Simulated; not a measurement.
**Au-Re-Re-Au stack of (111) layers: electron–phonon coupling and resistivity**

Wanted: the electron–phonon coupling λ, α²F(ω) and the phonon-limited resistivity of Au-Re-Re-Au stack of (111) layers, on meshes from cheap to dear.

Main program and level: unnamed code; DFT PBE, scalar-relativistic, plane waves, PAW; PAW set soft_1.

## Step 1: Starting point

The cell holds 4 atoms: 2 Au and 2 Re. Its edges and angles: a = 2.750 Å, b = 2.750 Å, c = 17.736 Å, α = 90.0°, β = 90.0°, γ = 120.0°. Vacuum lies along c.

Structure file:

```cif
data_structure
_symmetry_space_group_name_H-M 'P 1'
_symmetry_Int_Tables_number 1
_cell_length_a 2.7498
_cell_length_b 2.7498
_cell_length_c 17.7357
_cell_angle_alpha 90.000
_cell_angle_beta 90.000
_cell_angle_gamma 120.000
_cell_volume 116.14
loop_
_atom_site_label
_atom_site_type_symbol
_atom_site_fract_x
_atom_site_fract_y
_atom_site_fract_z
_atom_site_occupancy
Au1 Au 0.00000 0.00000 0.31011 1
Re2 Re 0.33333 0.66667 0.43670 1
Re3 Re 0.66667 0.33333 0.56330 1
Au4 Au 0.00000 0.00000 0.68989 1
```

## Step 2: Rough relaxation

The start is far from rest, so a relaxation with loose thresholds does the first part.

File input.yaml:

```yaml
crystal:
  lattice:
    - [2.74983, 0.0, 0.0]
    - [-1.37491, 2.38142, 0.0]
    - [0.0, 0.0, 17.73567]
  atoms:
    - { symbol: Au, position: [0.0, 0.0, 0.31010952] }
    - { symbol: Re, position: [0.33333333, 0.66666667, 0.43670317] }
    - { symbol: Re, position: [0.66666667, 0.33333333, 0.56329683] }
    - { symbol: Au, position: [0.0, 0.0, 0.68989048] }
  periodic: [true, true, false]
kpoints:
  mp_grid: { grid: [9, 9, 1] }
hamiltonian:
  xc: pbe
  pseudopotentials: { kind: paw, paw: { folder: soft_1 } }
scf:
  occupations: { method: gaussian, width: 0.1 }
output:
  forces: true
  stress: true
  eigenvalues: true
relax:
  adjacent_minimum: "off"
  f_tol: 0.05
  max_steps: 80
  cell: { stress_2d_tol: 0.02 }
```

On the command line:

```bash
> dft run input.yaml --threads 4 --pin off --max-ram 12288MiB --backend cpu --events-out ev --progress --plain --runs-dir out
```

Numbers of over 12 decimals in the logs are rounded to 6 here.

What it wrote:

```text
Warning: crystal.periodic: the lattice vector that does not repeat stood 0.000° off the slab's normal, 17.736 Å along it as the deck builds it. The run solves the slab on a vector along the normal, 37.271 Å long, with every atom where it was (on the deck's vector they left 11.00 Å outside them, and the widest stretch free of ions among them is 2.25 Å). A fractional position that the run reports is one of the run's ce [...]
The last accepted step is kept in <dir> (removed where the run ends without a failure and the disk answers)
crystal.periodic: the lattice vector that does not repeat stood 0.000° off the slab's normal, 17.736 Å along it as the deck builds it. The run solves the slab on a vector along the normal, 37.271 Å long, with every atom where it was (on the deck's vector they left 11.00 Å outside them, and the widest stretch free of ions among them is 2.25 Å). A fractional position that the run reports is one of the run's cell, which [...]
Engine: dft, aarch64-unknown-linux-gnu
Pseudopotentials: kind: paw
Pseudopotential: Au, paw, valence charge 19, recommended cutoff 420 eV (normal), soft_1/Au.paw
Pseudopotential: Re, paw, valence charge 15, recommended cutoff 420 eV (normal), soft_1/Re.paw
Functional definition: PBE
  parameter kappa = 0.804
  parameter beta = 0.066725
  exchange = pbe_x(kappa = kappa, mu = beta*pi^2/3)
  correlation = pbe_c(beta = beta)
Crystal: 4 atoms, lattice volume = 244.071 Å³
Basis set: ecut = 420 eV, 4775 PW (Γ), exchange–correlation on 40×40×500 points (8 copies of the dense FFT grid, shifted against one another)
Bands: 41, of which v1, the nominal top of the filled ones, is band 34 counted from 1 (33 counted from 0)
Symmetry: 12 space group operations
Space group: P-3m1 (ITA 164), of the structure as read, at distance tolerance 6.2e-5 Å
k-points: 12 of 81
Non-local potential: Au, projectors of the file, l = 0: 3, l = 1: 2, l = 2: 2, l = 3: 1
Non-local potential: Re, projectors of the file, l = 0: 3, l = 1: 2, l = 2: 2, l = 3: 1
PAW form: soft (Blöchl's): semilocal exchange-correlation on the pseudo side does not see the compensation charge
PAW one-centre angular grid: Au, 590 points (default); XC on 64 Gauss nodes
PAW one-centre angular grid: Re, 590 points (default); XC on 64 Gauss nodes
Initial density: superposition of atomic densities (neutral atoms: chi_scale 0, normalization atom)
Initial wavefunctions: pseudopotential atomic-orbital guess
Functional: x = pbe(κ = 0.804, μ = 0.219515), c = pbe(β = 0.066725)
SCF iter   1: F=—  HF=-48044.192395 eV  |F-HF|=—  |Δ(HF+E_count)|=         —  Δρ=7.68e-2  dr2=9.42e1  ethr=3.10e-3  ⟨swp⟩=17.0  Hψ=4018  notcnv=0
preconditioner: auto → LDOS  [metal: Δε(μ)=0.097 eV  Ē_g=6.598 eV  σ=0.100 eV  W_gap=0.49  n_scr=26 (ndim 8)  ℏωp=14.3 eV  f_vac=0.717  D(μ)=1.55/eV (n_scr^D=12)  β→1.0]
SCF iter   2: F=—  HF=-48045.763308 eV  |F-HF|=—  |Δ(HF+E_count)|=    1.57e0  Δρ=6.12e-2  dr2=8.36e1  ethr=3.10e-3  ⟨swp⟩=5.4  Hψ=1545  notcnv=0  defer=19
SCF iter   3: F=—  HF=-48039.493743 eV  |F-HF|=—  |Δ(HF+E_count)|=    6.27e0  Δρ=2.29e-2  dr2=3.82e0  ethr=3.10e-3  ⟨swp⟩=5.2  Hψ=1669  notcnv=0  defer=12
SCF iter   4: F=—  HF=-48039.091034 eV  |F-HF|=—  |Δ(HF+E_count)|=   4.03e-1  Δρ=4.97e-3  dr2=1.19e-1  ethr=3.10e-3  ⟨swp⟩=3.4  Hψ=1060  notcnv=0  defer=14
SCF iter   5: F=—  HF=-48039.085419 eV  |F-HF|=—  |Δ(HF+E_count)|=   5.61e-3  Δρ=1.45e-3  dr2=1.06e-2  ethr=1.75e-4  ⟨swp⟩=3.5  Hψ=1208  notcnv=0  defer=14
SCF iter   6: F=—  HF=-48039.083872 eV  |F-HF|=—  |Δ(HF+E_count)|=   1.55e-3  Δρ=5.20e-4  dr2=1.45e-3  ethr=1.56e-5  ⟨swp⟩=4.1  Hψ=1174  notcnv=0  defer=14
SCF iter   7: F=—  HF=-48039.083666 eV  |F-HF|=—  |Δ(HF+E_count)|=   2.06e-4  Δρ=2.19e-4  dr2=1.88e-4  ethr=2.13e-6  ⟨swp⟩=2.9  Hψ=965  notcnv=0  defer=14
SCF iter   8: F=—  HF=-48039.083648 eV  |F-HF|=—  |Δ(HF+E_count)|=   1.79e-5  Δρ=3.40e-5  dr2=6.82e-6  ethr=2.76e-7  ⟨swp⟩=3.8  Hψ=1123  notcnv=0  defer=14
SCF iter   9: F=—  HF=-48039.083557 eV  |F-HF|=—  |Δ(HF+E_count)|=   9.19e-5  Δρ=1.90e-5  dr2=1.98e-6  ethr=1.00e-8  ⟨swp⟩=3.7  Hψ=1126  notcnv=0  defer=14
SCF iter  10: F=—  HF=-48039.083557 eV  |F-HF|=—  |Δ(HF+E_count)|=   6.94e-8  Δρ=5.35e-6  dr2=1.13e-7  ethr=2.91e-9  ⟨swp⟩=3.7  Hψ=967  notcnv=0  defer=14
SCF iter  11: F=-48039.083557 eV  HF=-48039.083557 eV  |F-HF|=4.80e-9  |Δ(HF+E_count)|=   1.42e-9  Δρ=2.16e-6  dr2=1.65e-8  ethr=1.47e-10  ⟨swp⟩=20.8  Hψ=3336  notcnv=0
SCF 1 converged in 11 iterations: F = -48039.083557 eV  dr2 = 1.65e-8
  greatest PAW one-centre occupation: 1.000 electrons in one spin orbital (limit 2), on the Au atom at site 3 (counted from 0), in its partial waves of l = 0
relax step   1: F+E_penalty+E_count = -48039.08355651 eV  Δ(F+E_penalty+E_count) = +0.000e0 eV  max|allowed force component| = 3.279e0 eV/Å  Δτ_max = 0.0000 Å  P = +13.849 N/m  Ω = 244.071 Å³  fix = [c, alpha, beta]  reactions: c +0.000 N/m  (11 SCF iters, dr2 threshold 1.00e-7 eV, accepted)
Crystal: 4 atoms, lattice volume = 253.356 Å³
Basis set: ecut = 420 eV, 5021 PW (Γ), exchange–correlation on 40×40×500 points (8 copies of the dense FFT grid, shifted against one another)
Initial density: handed on by an earlier stage of this run
Initial wavefunctions: those handed on with the density
iter 1 solved again at ethr=8.20e-4 eV; its pass at ethr=3.10e-3 eV (dr2=5.58e-1 eV) is discarded
SCF iter   1: F=—  HF=-48039.403382 eV  |F-HF|=—  |Δ(HF+E_count)|=         —  Δρ=1.30e-2  dr2=5.60e-1  ethr=8.20e-4  ⟨swp⟩=2.1  Hψ=3697  notcnv=0
preconditioner: auto → LDOS  [metal: Δε(μ)=0.017 eV  Ē_g=7.051 eV  σ=0.100 eV  W_gap=0.10  n_scr=24 (ndim 8)  ℏωp=14.0 eV  f_vac=0.709  D(μ)=6.41/eV (n_scr^D=24)  β→1.0]
SCF iter   2: F=—  HF=-48039.322110 eV  |F-HF|=—  |Δ(HF+E_count)|=   8.13e-2  Δρ=8.11e-3  dr2=4.33e-1  ethr=8.20e-4  ⟨swp⟩=4.3  Hψ=1191  notcnv=0
SCF iter   3: F=—  HF=-48039.251727 eV  |F-HF|=—  |Δ(HF+E_count)|=   7.04e-2  Δρ=1.90e-3  dr2=2.17e-2  ethr=6.36e-4  ⟨swp⟩=3.2  Hψ=1056  notcnv=0  defer=17
SCF iter   4: F=—  HF=-48039.249929 eV  |F-HF|=—  |Δ(HF+E_count)|=   1.80e-3  Δρ=5.42e-4  dr2=3.80e-3  ethr=3.19e-5  ⟨swp⟩=3.4  Hψ=1080  notcnv=0  defer=17
SCF iter   5: F=—  HF=-48039.249977 eV  |F-HF|=—  |Δ(HF+E_count)|=   4.86e-5  Δρ=2.06e-4  dr2=5.82e-4  ethr=5.59e-6  ⟨swp⟩=3.1  Hψ=866  notcnv=0  defer=17
SCF iter   6: F=—  HF=-48039.249926 eV  |F-HF|=—  |Δ(HF+E_count)|=   5.07e-5  Δρ=1.03e-4  dr2=6.17e-5  ethr=8.56e-7  ⟨swp⟩=3.6  Hψ=947  notcnv=0  defer=17
SCF iter   7: F=—  HF=-48039.249861 eV  |F-HF|=—  |Δ(HF+E_count)|=   6.50e-5  Δρ=3.40e-5  dr2=7.52e-6  ethr=9.08e-8  ⟨swp⟩=3.8  Hψ=1080  notcnv=0  defer=17
[...]
SCF iter   5: F=—  HF=-48039.595329 eV  |F-HF|=—  |Δ(HF+E_count)|=   1.29e-4  Δρ=1.44e-4  dr2=2.45e-4  ethr=4.74e-6  ⟨swp⟩=2.5  Hψ=752  notcnv=0  defer=13
SCF iter   6: F=—  HF=-48039.595321 eV  |F-HF|=—  |Δ(HF+E_count)|=   7.83e-6  Δρ=3.91e-5  dr2=4.16e-6  ethr=3.60e-7  ⟨swp⟩=3.2  Hψ=983  notcnv=0  defer=13
iter 7 did not close the SCF: its close was put off until two iterations running show no level that it waits for move by more than its bar (scf_convergence_deferred on its scf_iter line)
SCF iter   7: F=-48039.595325 eV  HF=-48039.595325 eV  |F-HF|=2.34e-7  |Δ(HF+E_count)|=   3.35e-6  Δρ=1.24e-5  dr2=3.89e-7  ethr=5.88e-10  ⟨swp⟩=16.2  Hψ=3969  notcnv=0
iter 8 did not close the SCF: its close was put off until two iterations running show no level that it waits for move by more than its bar (scf_convergence_deferred on its scf_iter line)
SCF iter   8: F=-48039.595325 eV  HF=-48039.595325 eV  |F-HF|=7.64e-9  |Δ(HF+E_count)|=   3.31e-7  Δρ=4.65e-6  dr2=1.34e-7  ethr=5.72e-10  ⟨swp⟩=6.4  Hψ=2501  notcnv=0
SCF iter   9: F=-48039.595325 eV  HF=-48039.595325 eV  |F-HF|=2.59e-8  |Δ(HF+E_count)|=   5.16e-8  Δρ=1.40e-6  dr2=1.04e-8  ethr=1.97e-10  ⟨swp⟩=5.2  Hψ=2172  notcnv=0
SCF 3 converged in 9 iterations: F = -48039.595325 eV  dr2 = 1.04e-8
relax step   3: F+E_penalty+E_count = -48039.59532520 eV  Δ(F+E_penalty+E_count) = -3.455e-1 eV  max|allowed force component| = 8.090e-1 eV/Å  Δτ_max = 0.1362 Å  P = -7.338 N/m  Ω = 255.293 Å³  energy of the carried Pulay correction = -1.497e-3 eV  fix = [c, alpha, beta]  reactions: c -0.000 N/m  (9 SCF iters, dr2 threshold 4.00e-7 eV, accepted)
[...]
relax step   4: F+E_penalty+E_count = -48039.66404130 eV  Δ(F+E_penalty+E_count) = -6.872e-2 eV  max|allowed force component| = 2.137e-1 eV/Å  Δτ_max = 0.0501 Å  P = -0.882 N/m  Ω = 250.862 Å³  energy of the carried Pulay correction = -9.143e-4 eV  fix = [c, alpha, beta]  reactions: c -0.000 N/m  (8 SCF iters, dr2 threshold 4.00e-7 eV, accepted)
[...]
relax step   5: F+E_penalty+E_count = -48039.66700493 eV  Δ(F+E_penalty+E_count) = -2.964e-3 eV  max|allowed force component| = 2.574e-2 eV/Å  Δτ_max = 0.0191 Å  P = +0.157 N/m  Ω = 250.549 Å³  energy of the carried Pulay correction = -8.727e-4 eV  fix = [c, alpha, beta]  reactions: c +0.000 N/m  (6 SCF iters, dr2 threshold 4.00e-7 eV, accepted)
[...]
relax step   6: F+E_penalty+E_count = -48039.66702297 eV  Δ(F+E_penalty+E_count) = -1.804e-5 eV  max|allowed force component| = 4.232e-3 eV/Å  Δτ_max = 0.0005 Å  P = +0.016 N/m  Ω = 250.658 Å³  energy of the carried Pulay correction = -8.872e-4 eV  fix = [c, alpha, beta]  reactions: c +0.000 N/m  (5 SCF iters, dr2 threshold 2.21e-8 eV, accepted)
Initial wavefunctions: pseudopotential atomic-orbital guess (no wavefunctions were taken with the density)
iter 1 solved again at ethr=5.83e-8 eV; its pass at ethr=3.10e-3 eV (dr2=3.96e-5 eV) is discarded
SCF iter   1: F=—  HF=-48039.666792 eV  |F-HF|=—  |Δ(HF+E_count)|=         —  Δρ=1.00e-4  dr2=1.10e-6  ethr=5.83e-8  ⟨swp⟩=7.9  Hψ=6288  notcnv=0
preconditioner: auto → LDOS  [insulator: Δε(μ)=0.110 eV  Ē_g=6.796 eV  σ=0.100 eV  W_gap=0.53  n_scr=26 (ndim 8)  ℏωp=14.1 eV  f_vac=0.708  D(μ)=3.81/eV (n_scr^D=18)  ε∞_Penn≈5.3  β→1.0]
SCF iter   2: F=—  HF=-48039.667825 eV  |F-HF|=—  |Δ(HF+E_count)|=   1.03e-3  Δρ=8.94e-6  dr2=1.54e-7  ethr=1.62e-9  ⟨swp⟩=4.7  Hψ=1331  notcnv=0
SCF iter   3: F=—  HF=-48039.667823 eV  |F-HF|=—  |Δ(HF+E_count)|=   1.77e-6  Δρ=3.71e-6  dr2=3.24e-8  ethr=2.26e-10  ⟨swp⟩=3.5  Hψ=1165  notcnv=0
SCF iter   4: F=—  HF=-48039.667825 eV  |F-HF|=—  |Δ(HF+E_count)|=   1.52e-6  Δρ=5.17e-7  dr2=1.40e-9  ethr=4.77e-11  ⟨swp⟩=4.2  Hψ=1252  notcnv=0
SCF iter   5: F=—  HF=-48039.667825 eV  |F-HF|=—  |Δ(HF+E_count)|=   1.82e-7  Δρ=3.62e-7  dr2=8.15e-10  ethr=2.06e-12  ⟨swp⟩=3.8  Hψ=1191  notcnv=0
SCF iter   6: F=—  HF=-48039.667825 eV  |F-HF|=—  |Δ(HF+E_count)|=   2.44e-8  Δρ=8.97e-8  dr2=2.52e-11  ethr=1.20e-12  ⟨swp⟩=3.1  Hψ=922  notcnv=0
SCF iter   7: F=—  HF=-48039.667825 eV  |F-HF|=—  |Δ(HF+E_count)|=   1.40e-8  Δρ=2.66e-8  dr2=5.25e-12  ethr=1.00e-12  ⟨swp⟩=1.8  Hψ=602  notcnv=0
SCF iter   8: F=—  HF=-48039.667825 eV  |F-HF|=—  |Δ(HF+E_count)|=  1.09e-10  Δρ=2.42e-8  dr2=3.40e-12  ethr=1.00e-12  ⟨swp⟩=15.2  Hψ=3650  notcnv=0
SCF iter   9: F=-48039.667825 eV  HF=-48039.667825 eV  |F-HF|=7.28e-11  |Δ(HF+E_count)|=  1.67e-10  Δρ=1.00e-8  dr2=4.85e-13  ethr=1.00e-12  ⟨swp⟩=8.2  Hψ=2691  notcnv=0
SCF 7 converged in 9 iterations: F = -48039.667825 eV  dr2 = 4.85e-13
relax step   7: F+E_penalty+E_count = -48039.66782500 eV  Δ(F+E_penalty+E_count) = -8.020e-4 eV  max|allowed force component| = 3.977e-3 eV/Å  Δτ_max = 0.0000 Å  P = +0.007 N/m  Ω = 250.658 Å³  fix = [c, alpha, beta]  reactions: c +0.000 N/m  stress off target by 7.09e-3 N/m on what of the cell is left free  SCF on the basis re-selected at this cell (its energy is not comparable with the rows above)  (9 SCF iters)
basis re-selected at this cell: Δ(F+E_penalty+E_count) = -8.020e-4 eV, ΔP = -0.009 N/m vs the last step (what re-selecting the basis moved, of the pressure what is left beyond the Pulay correction that the steps carried, after the strain that the cell walked since its last selection, with what the two solves' SCF thresholds leave and, on support functions, any second-order correction that the steps lacked; it is no m [...]
SCF converged after 9 iterations
Free energy (F): -48039.667825 eV
Harris-Foulkes:  -48039.667825 eV  (|F-HF|=7.28e-11)
Internal energy: -48039.648790 eV  (E = F + TS)
E sigma→0 (E₀):  -48039.658308 eV
Entropy (-TS):   -0.019035 eV (-4.759 meV/atom)
Fermi energy:    -4.958108 eV
--- Per-component energies (eV) ---
  E_band       = -2391.973703
  E_kinetic    = 2198.506875
  E_local      = -386725.790411  (includes V_loc(G=0)·N_el)
  E_nonlocal   = 357.143951
  E_hartree    = 191986.690296
  E_xc         = -1141.866131
  E_vxc        = -1100.691433  (∫ρ·V_xc dr)
  E_paw        = -36871.896625  (= ΣΔE_a)
  E_vpaw       = -1094.526728  (= ΣTr[D̂ρ^β])
  E_aug_tail   = 0.003297  (compensation charges beyond the density's cutoff)
  E_ewald      = 182157.559957
  E_smearing   = -0.019035  (= −TS)
  E_closure    = -0.000000  (closes the sum)
  Σ components = -48039.667825   (vs F -48039.667825, Δ=0.00e0)
--- Forces (eV/Å), atoms counted from 1 ---
  atom   1  Au     0.00000000    -0.00000000     0.00219050
  atom   2  Re     0.00000000     0.00000000    -0.00397744
  atom   3  Re    -0.00000000    -0.00000000     0.00397744
  atom   4  Au    -0.00000000     0.00000000    -0.00219050
  max |Σ_I F_I| component: 1.62e-17 eV/Å
--- 2D stress c σ (N/m, compression-positive) ---
        0.007087       0.000000       0.000000
        0.000000       0.007087      -0.000000
        0.000000      -0.000000       0.000000
  P = ½ c Tr σ = 0.0071 N/m
--- Band table (eV; the first three rows and the last of 12) ---
  k-point 0: bands = [... 30 lower, -6.5213, -6.5213, -6.2794, -6.1844, -6.1844, -5.9125, -4.6666, -3.6214, ... 3 higher]
  k-point 1: bands = [... 30 lower, -6.9557, -6.6578, -6.1755, -6.0837, -5.8834, -5.1605, -4.8235, -3.7283, ... 3 higher]
  k-point 2: bands = [... 30 lower, -7.6634, -6.8899, -6.1454, -5.6570, -5.3501, -4.8567, -3.9904, -3.4862, ... 3 higher]
  k-point 11: bands = [... 30 lower, -6.2323, -6.2323, -5.8517, -3.6201, -2.4975, -2.4975, -0.7998, -0.1330, ... 3 higher]
--- Relaxed structure (6 steps of the walk, 6 accepted, 1 SCFs on fresh bases) ---
  F+E_penalty+E_count = -48039.66782500 eV   max|allowed force component| = 3.977e-3 eV/Å   (the final SCF, on the basis selected at the relaxed cell)
  cell:  # Å, volume = 250.6584 Å³
    - [2.786688, -2.9254461593259398e-6, 0]
    - [-1.393341, 2.413344, 0]
    - [0, 0, 37.271340]
  atoms:
    - { symbol: Au, position: [-2.275472004268423e-18, 0, 0.143030] }
    - { symbol: Re, position: [0.333333, 0.666667, 0.210113] }
    - { symbol: Re, position: [0.666667, 0.333333, 0.265740] }
    - { symbol: Au, position: [2.2754720042684233e-18, 0, 0.332823] }
```

Wall time 17 s (4 threads of Arm Neoverse V2, shared host); peak memory 0.66 GiB; 62 s of CPU time.

The steps of the relaxation:

```csv
step,energy less that of the first step (eV),largest force component (eV/Å),volume (Å³)
1,0.0000,3.2792,244.07
2,-0.1663,4.2989,253.36
3,-0.5118,0.8090,255.29
4,-0.5805,0.2137,250.86
5,-0.5834,0.0257,250.55
6,-0.5835,0.0042,250.66
7*,-0.5843,0.0040,250.66
```

Relaxation steps marked * repeat the geometry before them on a plane-wave basis chosen anew for their cell, so energy and pressure can jump there.

The run keeps the 12 symmetry operations that it works with, so distortions that break them were not tested.

```csv
cell as run,before,after,change
a (Å),2.750,2.787,+1.3 %
b (Å),2.750,2.787,+1.3 %
```

The atoms that moved most (Å, along periodic axes as changes of fractional coordinates times the final cell, across vacuum about the mean position):

```csv
atom,dx,dy,dz,length
Au1,0.000,0.000,-0.169,0.169
Au4,0.000,0.000,0.169,0.169
Re2,0.000,0.000,0.086,0.086
Re3,0.000,0.000,-0.086,0.086
```

The relaxed structure:

```cif
data_structure
_symmetry_space_group_name_H-M 'P 1'
_symmetry_Int_Tables_number 1
_cell_length_a 2.7867
_cell_length_b 2.7867
_cell_length_c 37.2713
_cell_angle_alpha 90.000
_cell_angle_beta 90.000
_cell_angle_gamma 120.000
_cell_volume 250.66
loop_
_atom_site_label
_atom_site_type_symbol
_atom_site_fract_x
_atom_site_fract_y
_atom_site_fract_z
_atom_site_occupancy
Au1 Au 0.00000 0.00000 0.14303 1
Re2 Re 0.33333 0.66667 0.21011 1
Re3 Re 0.66667 0.33333 0.26574 1
Au4 Au 0.00000 0.00000 0.33282 1
```

This step gave:

| Property | Result |
| --- | --- |
| metallic on mesh | yes |
| gap on the k-mesh | 0 eV |

The relaxation ends with a largest force component of 0.0040 eV/Å.

## Step 3: Relaxing cell and atoms

Lattice constant and positions set the bands and the force constants, so the cell is relaxed first.

input.yaml, the sections that differ from step 2:

```yaml
crystal:
  lattice:
    - [2.7866879394, -2.9254e-06, 0.0]
    - [-1.3933414362, 2.4133440106, 0.0]
    - [0.0, 0.0, 37.2713395577]
  atoms:
    - { symbol: Au, position: [0.0, 0.0, 0.1430300568] }
    - { symbol: Re, position: [0.3333333333, 0.6666666667, 0.2101128694] }
    - { symbol: Re, position: [0.6666666667, 0.3333333333, 0.2657398961] }
    - { symbol: Au, position: [0.0, 0.0, 0.3328227086] }
  periodic: [true, true, false]
kpoints:
  mp_grid: { grid: [12, 12, 1] }
relax:
  adjacent_minimum: "off"
  f_tol: 0.005
  max_steps: 80
  cell: { stress_2d_tol: 0.02 }
# hamiltonian, scf, output: as in step 2
```

What it wrote:

```text
[the first part of the log is left out]
  E_vpaw       = -1094.880677  (= ΣTr[D̂ρ^β])
  E_aug_tail   = 0.003295  (compensation charges beyond the density's cutoff)
  E_ewald      = 181725.561586
  E_smearing   = -0.010001  (= −TS)
  E_closure    = 0.000000  (closes the sum)
  Σ components = -48039.747167   (vs F -48039.747167, Δ=0.00e0)
--- Forces (eV/Å), atoms counted from 1 ---
  atom   1  Au     0.00000000     0.00000000     0.00380179
  atom   2  Re     0.00000000    -0.00000000    -0.00380845
[...]
0.000000      -0.000000       0.000000
  P = ½ c Tr σ = 0.0174 N/m
--- Band table (eV; the first three rows and the last of 19) ---
[...]
--- Relaxed structure (3 steps of the walk, 2 accepted, 1 SCFs on fresh bases) ---
[...]
cell:  # Å, volume = 250.8872 Å³
    - [2.787959, -2.926751453597488e-6, 0]
    - [-1.393977, 2.414445, 0]
    - [0, 0, 37.2713395577]
  atoms:
    - { symbol: Au, position: [0, 0, 0.142712] }
    - { symbol: Re, position: [0.333333, 0.666667, 0.210274] }
    - { symbol: Re, position: [0.666667, 0.333333, 0.265578] }
    - { symbol: Au, position: [0, 0, 0.333141] }
```

Wall time 16 s (4 threads); peak memory 0.71 GiB.

Relaxation path:

```csv
step,energy less that of the first step (eV),largest force component (eV/Å),volume (Å³)
1,0.0000,0.2394,250.66
2,0.0067,0.3880,251.61
3,-0.0022,0.0038,250.89
4,-0.0022,0.0038,250.89
```

The log counts 1 steps on a newly chosen plane-wave basis, not all of them marked here; energy and pressure can jump at such steps. Relaxation step 2 was tried and not accepted.

```csv
cell as run,before,after,change
a (Å),2.787,2.788,+0.0 %
b (Å),2.787,2.788,+0.0 %
```

The atoms that moved most (Å, along periodic axes as changes of fractional coordinates times the final cell, across vacuum about the mean position):

```csv
atom,dx,dy,dz,length
Au4,0.000,0.000,0.012,0.012
Au1,0.000,0.000,-0.012,0.012
Re3,0.000,0.000,-0.006,0.006
Re2,0.000,0.000,0.006,0.006
```

Final coordinates:

```cif
data_structure
_symmetry_space_group_name_H-M 'P 1'
_symmetry_Int_Tables_number 1
_cell_length_a 2.7880
_cell_length_b 2.7880
_cell_length_c 37.2713
_cell_angle_alpha 90.000
_cell_angle_beta 90.000
_cell_angle_gamma 120.000
_cell_volume 250.89
loop_
_atom_site_label
_atom_site_type_symbol
_atom_site_fract_x
_atom_site_fract_y
_atom_site_fract_z
_atom_site_occupancy
Au1 Au 0.00000 0.00000 0.14271 1
Re2 Re 0.33333 0.66667 0.21027 1
Re3 Re 0.66667 0.33333 0.26558 1
Au4 Au 0.00000 0.00000 0.33314 1
```

The relaxation ends with a largest force component of 0.0038 eV/Å.

(Part 1 of 5 ends here.)

[Logs are printed without paths, hosts, clocks, repeated set-up lines and the standing remarks that a program may print on its own settings, such as how far it seeks lower states.]

[Hosts, paths, dates, database ids (printed as entryN), source tags and the programs' standing remarks are cut or masked in the printed files.]
